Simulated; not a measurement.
# Na started on a Zn site next to an O vacancy in wurtzite ZnO, 95 atoms, charge 0

All numbers come from an electronic-structure code (PAW, plane waves, no spin–orbit coupling) at the single k point (¼, ¼, ¼) without its symmetry partners. The atoms were relaxed with PBEsol in a fixed cell; other functionals are single points on those atoms unless said otherwise. The valence top and gap of the host come from its small cell on a dense mesh, with the band extrema sought between the mesh points, lined up by the mean potential, PBEsol gap 0.70 eV, r²SCAN gap 1.24 eV.

Cell: a = 9.690 Å, b = 11.189 Å, c = 10.429 Å, α = 90.00°, β = 90.00°, γ = 90.00°.

Nearest atoms after relaxation, from the placed atom (for vacancies from the middle of the vacant sites): O at 2.18 Å, O at 2.18 Å, O at 2.20 Å, O at 3.16 Å, Zn at 3.22 Å, Zn at 3.22 Å, Zn at 3.23 Å, Zn at 3.24 Å.

Chemical potentials μ are those of reference phases of the elements at zero temperature by the same functional (the usual solids, diamond for C, grey Sn, and the molecules H2, N2, O2, F2, Cl2, Br2 and S8).

```csv
functional,E(defect) − E(host) − Σ nμ + q·E_VBM (eV),monopole (eV),alignment (eV),formation energy at E_F = VBM (eV),moment (μB),"wall time, shared host"
PBEsol,4.25,0.00,0.00,4.25,1.0,7.7 s on NVIDIA GB200 (relaxation)
```

Q: Estimate the formation energy and moment that r²SCAN gives on these atoms.

A: 4.65 eV at E_F = VBM, moment 1.0 μB.

r²SCAN one-electron levels near the gap (the ten most localised at most), from the host's valence top:

```tsv
level (eV)	spin	filling	atoms sharing it	element of the atom with most weight
-0.29	up	1.00	67.7	spread
-0.28	down	1.00	67.0	spread
-0.25	up	1.00	54.9	spread
-0.24	down	1.00	53.7	spread
-0.13	up	1.00	66.6	spread
-0.12	down	1.00	66.9	spread
-0.05	up	1.00	73.4	spread
-0.04	down	1.00	73.0	spread
1.06	up	1.00	13.2	Zn
```

The charge may sit partly in a band of the host, at the cell's one k point and not at the band edge; then the formation energy is too high and the charge correction doesn't apply as it stands.

All elements are taken at their own reference at once; growth conditions shift these energies, within the limits that competing phases set.

One k point and a cell of this size can leave errors of several tenths of an eV in such numbers.

The moment of 1.0 μB fits a simple electron count: removing neutral oxygen leaves two electrons, and Na in place of Zn supplies one fewer, so one unpaired electron remains. The vacancy thus probably compensates the Na acceptor, in keeping with the absence of a hole among the listed valence-like states. In the usual picture the remaining electron occupies a combination of Zn 4s-derived orbitals pointing into the vacancy. The Zn weight of the occupied level at 1.06 eV is compatible with that, but its spread over 13.2 atoms and its closeness to the conduction edge leave open how far it is mixed with host states. Both host gaps are far below the known gap of ZnO, partly because semilocal functionals place the Zn 3d states too high and so strengthen their repulsion with O 2p. The level's position therefore doesn't establish a shallow donor. Nor does the formation energy show that Na and the vacancy attract each other, which would require the separated defects for comparison.
